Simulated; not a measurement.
Structures of Li4GePb: which is lowest?

Plane-wave DFT with scalar-relativistic PAW potentials, cutoff 420 eV, Γ-centred meshes chosen by cell and gap, Gaussian smearing with energies taken to zero width. Every cell was relaxed (cell and atoms) in a run of its own, within the symmetry of its start. Functional: PBE.

Relaxed structures (starts from databases or built by putting these elements on another compound's sites):
A. P4/mmm, 6 atoms in the computed cell, a = 6.714 Å, c = 3.063 Å; sites (symmetry × multiplicity) Li m.2m × 4, Ge 4/mmm × 1, Pb 4/mmm × 1; start: built
B. I4_1/amd, 12 atoms in the computed cell, a = 10.108 Å, c = 5.929 Å; sites (symmetry × multiplicity) Li .m. × 16, Ge -4m2 × 4, Pb -4m2 × 4; start: built
C. I4_1/a, 12 atoms in the computed cell, a = 5.184 Å, c = 17.134 Å; sites (symmetry × multiplicity) Li 1 × 16, Ge -4.. × 4, Pb -4.. × 4; start: built

Problem. Rank them by energy. Could pressure change the order?

Solution.
| structure | group | E − E(lowest) (meV/atom) | V (Å³/atom) | gap on mesh (eV) |
| --- | --- | --- | --- | --- |
| A | P4/mmm | 0.0 | 23.02 | 0.00 |
| C | I4_1/a | 74 | 19.18 | 0.00 |
| B | I4_1/amd | 145 | 25.24 | 0.00 |

A is lowest, 74 meV/atom under C. C is denser by 3.83 Å³/atom, so pressure favours it: ΔE/ΔV, with ΔE in eV and 1 eV/Å³ = 160.2 GPa, gives about 3.1 GPa for equal enthalpy if both cells were rigid, a rough figure since the two compress differently. Other structures may lie lower than all of these, and vibrations aren't counted.

Spin-orbit coupling is left out, which matters for the bands of heavy elements. For Tl, Pb and Bi spin-orbit coupling shifts energies too.

Cost: 3 timed runs behind this (PBE cell relaxation; inputs of 6 to 12 atoms) took 68 s to 5.6 min of wall time each, on one thread of Arm Neoverse V2. Launch command: `dft run input.yaml --threads 1 --pin off --max-ram 2560MiB --backend cpu --events-out ev --progress --plain --runs-dir out`. The hosts were shared, so the times are rough. The program was a development build.
